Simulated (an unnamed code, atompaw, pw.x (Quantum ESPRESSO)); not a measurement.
# Equation-of-state test of one PAW (atompaw) potential (boron (B))

boron, PAW, made with atompaw 4.2.0.5 (PBE, scalar-relativistic). Core [He], reference 2s2 2p1. Waves: 2s (bound): rc 1.20 bohr; 2s channel at 1.15 Ry: rc 2.10 bohr; 2p (bound): rc 2.10 bohr; 2p channel at 3.1 Ry: rc 2.10 bohr. Local part: troulliermartins scheme with l = 2 at 0 Ry, radius 1.90 bohr. Core correction: smooth core density matched at 1.50 bohr. Augmentation charge: sinc compensation charge, radius 1.70 bohr; PAW radius 2.10 bohr; waves and projectors: custom rrkj vanderbiltortho.

Atomic tests: cutoffs needed: 18 Ry and 30 Ry (the cutoffs (Ry, on a coarse ladder) from which the occupation-weighted sum of valence levels, in a spherical-Bessel basis at the reference potential, stays within 10 and 1 mRy of its value at 400 Ry); ghost test: no extra level below or beside the all-electron valence levels (s, p, d, f tested) (spherical-Bessel basis up to 400 Ry, 20 bohr box); lowest eigenvalue of the overlap operator: 0.12 (s channel).

Crystal test: fcc B in pw.x 7.5, no spin, 18³ k-points, Fermi–Dirac smearing 0.01 Ry, cutoffs 40/400 Ry. The reference is all-electron LAPW (unnamed code) with the same functional, mesh and smearing; V0 and B0 come from Birch–Murnaghan fits to the pressures at five volumes. Errors are pseudo minus all-electron; Δ is the rms difference of the E(V) curves that follow from these fits, minima aligned, over ±6 % about the mean V0. Mesh and smearing are coarse, so the numbers serve the comparison and aren't converged zero-temperature values; the lattice is a test structure that the element need not adopt.

All-electron: a0 = 2.867 Å (V0 = 5.89 Å³/atom), B0 = 270.8 GPa.

Q: How far does the potential miss the all-electron equation of state?

A: mean pressure error (GPa): -4.35; a0 (Å): 2.851; a0 error (%): -0.54; B0 error (%): +2.5; Δ (meV/atom): 5.6. The largest radius (2.10 bohr) exceeds half the bond length (1.92 bohr), so the spheres overlap, which is one possible source of error among others. This is a poor potential for the solid.

```csv
V (Å³/atom),P all-electron (GPa),P pseudo (GPa)
5.603,14.83,9.97
5.751,6.76,2.17
5.898,-0.40,-4.73
6.045,-6.74,-10.84
6.193,-12.37,-16.24
```

Q: At the middle volume, how do free energy and pressure move when the wave cutoff is lowered (ecutrho held at 400 Ry)?

A:

```csv
cutoff (Ry),shift of F (meV/atom),shift of P (GPa)
18,+79.2,-4.97
24,+17.5,-2.47
32,+0.7,-0.13
```

Input at the middle volume:

```
&control
  calculation='scf', prefix='x', pseudo_dir='./', outdir='./tmp', tstress=.true., disk_io='none'
/
&system
  ibrav=0, nat=1, ntyp=1, ecutwfc=40, ecutrho=400, nbnd=8,
  occupations='smearing', smearing='fd', degauss=0.01
/
&electrons
  conv_thr=1e-09, mixing_beta=0.4, electron_maxstep=70
/
ATOMIC_SPECIES
B 1.0 B.UPF
CELL_PARAMETERS angstrom
  0.00000000 1.43403007 1.43403007
  1.43403007 0.00000000 1.43403007
  1.43403007 1.43403007 0.00000000
ATOMIC_POSITIONS crystal
B 0.0000 0.0000 0.0000
K_POINTS automatic
18 18 18 0 0 0
```

```bash
pw.x < B.scf.in > B.scf.out
```

Lines of the output:

```
Message from routine setup:
     using ibrav=0 with symmetry is DISCOURAGED, use correct ibrav instead
     lattice parameter (alat)  =       3.8324  a.u.
     unit-cell volume          =      39.8017 (a.u.)^3
     number of electrons       =         3.00
     number of Kohn-Sham states=            8
     kinetic-energy cutoff     =      40.0000  Ry
     charge density cutoff     =     400.0000  Ry
     scf convergence threshold =      1.0E-09
     Exchange-correlation= SLA PW PBX PBC
     number of k points=   195  Fermi-Dirac smearing, width (Ry)=  0.0100
     iteration #  1     ecut=    40.00 Ry     beta= 0.40
     total energy              =     -11.36738123 Ry
     estimated scf accuracy    <       0.00143675 Ry
     iteration #  2     ecut=    40.00 Ry     beta= 0.40
     total energy              =     -11.36670625 Ry
     estimated scf accuracy    <       0.00052420 Ry
     iteration #  3     ecut=    40.00 Ry     beta= 0.40
     total energy              =     -11.36672310 Ry
     estimated scf accuracy    <       0.00000028 Ry
     iteration #  4     ecut=    40.00 Ry     beta= 0.40
     total energy              =     -11.36672648 Ry
     estimated scf accuracy    <       0.00000005 Ry
     iteration #  5     ecut=    40.00 Ry     beta= 0.40
     total energy              =     -11.36672648 Ry
     estimated scf accuracy    <          5.2E-09 Ry
     iteration #  6     ecut=    40.00 Ry     beta= 0.40
     the Fermi energy is    14.4683 ev
!    total energy              =     -11.36672649 Ry
     estimated scf accuracy    <          2.2E-10 Ry
     smearing contrib. (-TS)   =      -0.00099517 Ry
     The total energy is F=E-TS. E is the sum of the following terms:
     one-electron contribution =       4.37722194 Ry
     hartree contribution      =       0.01688322 Ry
     xc contribution           =      -2.20725103 Ry
     ewald contribution        =      -7.61345288 Ry
     one-center paw contrib.   =      -5.93913258 Ry
     convergence has been achieved in   6 iterations
          total   stress  (Ry/bohr**3)                   (kbar)     P=      -47.31
     Message from routine punch:
     Nothing written, as per user request (disk_io='none')
```

The run at the middle volume (195 k-points, 6 iterations) took about 2 s on one core of a shared host (AMD EPYC 9R45 96-Core Processor, 96 threads, 376 GiB, load 35).
